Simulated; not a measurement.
Structure search for CsTbF4

All numbers below come from an electronic-structure code, DFT PBE, scalar-relativistic, plane waves, PAW, and for the lanthanide a 4f-in-core norm-conserving potential. All cells share a 690 eV cutoff and Γ-centred k meshes spaced at most about 0.3 Å⁻¹ (2π included). No spin polarisation.

Formation energies are uncorrected and refer to the elements' standard structures at the same level (F₂ as a molecule).

These are static total energies at zero pressure. Larger cells and other orderings weren't all tried, so the list isn't exhaustive. Kohn–Sham gaps at this level usually fall short of measured ones.

Invented guesses were relaxed alike, and ends that match in structure were merged. ΔE counts from the first row. Coordination counts F atoms around Cs and Tb (those within 1.25 times the shortest such distance or 1.15 times the sum of covalent radii, 1.27 where that leaves under three; a plus sign parts nearer from farther groups; the shortest distance is added where it exceeds 1.18 times the sum of covalent radii). The ends were matched against large subsets of the Crystallography Open Database and the Materials Project, so a missing match doesn't prove that a structure is unreported.

| # | reached from | type and space group | atoms | Å³/atom | coordination | ΔE (meV/atom) | gap on mesh (eV) | in databases |
| --- | --- | --- | --- | --- | --- | --- | --- | --- |
| 1 | HfZrO4 type (Cmmm) | Cmmm (No. 65) | 6 | 24.3 | Cs 6, Tb 6 | 0 | 5.84 | no match |
| 2 | random cell | F-43m (No. 216) | 6 | 42.5 | Cs 12 from 4.2 Å, Tb 4 | 387 | 5.12 | no match |
| 3 | LaPrC4 type (P4/mmm) | P4/mmm (No. 123) | 6 | 16.6 | Cs 10, Tb 2+8 | 477 | 2.33 | no match |
| 4 | LaPrAl4 type (F-43m) | F-43m (No. 216) | 6 | 14.4 | Cs 12, Tb 12 | 1628 | 1.88 | no match |

The lowest: Space group Cmmm (No. 65), orthorhombic, a = 8.793 Å, b = 9.007 Å, c = 3.682 Å. Cs has 4 F at 2.92 Å, 2 F at 3.16 Å, 2 Cs at 3.68 Å, 4 F at 4.60 Å, 8 Tb at 4.77–4.87 Å and 4 F at 4.85 Å; Tb is surrounded by 2 F at 2.13 Å, 4 F at 2.28 Å, 2 Tb at 3.68 Å, 4 F at 4.26 Å and 8 Cs at 4.77–4.87 Å; F on a site of symmetry m2m is surrounded by 2 Tb at 2.28 Å, 1 F at 2.69 Å, 4 F at 3.12 Å and 1 Cs at 3.16 Å; around F on a site of symmetry 2mm lie 1 Tb at 2.13 Å and 2 Cs at 2.92 Å. Its energy over the elements is −3.594 eV/atom. A negative formation energy is needed for stability but isn't enough: competing phases decide. An observed structure of this formula, if there is one, may be missing.

```
Cs Tb F
1.0
     4.39638   -4.50370    0.00000
     4.39638    4.50370    0.00000
     0.00000    0.00000    3.68220
Cs Tb F
1 1 4
Direct
  0.50000 0.50000 0.00000
  0.00000 0.00000 0.50000
  0.85081 0.14919 0.00000
  0.24280 0.24280 0.50000
  0.75720 0.75720 0.50000
  0.14919 0.85081 0.00000
```

The second: Space group F-43m (No. 216), cubic, a = 10.065 Å. Around Cs lie 12 F at 4.15 Å and 4 Tb at 4.36 Å; Tb has 4 F at 2.05 Å and 4 Cs at 4.36 Å; F has 1 Tb at 2.05 Å, 3 F at 3.35 Å, 3 F at 3.77 Å and 3 Cs at 4.15 Å. Counting F atoms around Cs and Tb, the first has Cs 6, Tb 6 and the second has Cs 12 from 4.2 Å, Tb 4. Shaken at random and relaxed again, row 1 came back. Cells without such a test can be saddle points. Some types were kept out of the candidates beforehand, so the set may lack a known form.

The lanthanide is trivalent by construction, without f bands, f moments or other valences. The reference runs of the other elements, and any phases without the lanthanide, used 420 eV, which shifts energies against them by under 10 meV/atom. The lanthanide's reference is the lowest of its hcp, dhcp and fcc cells.
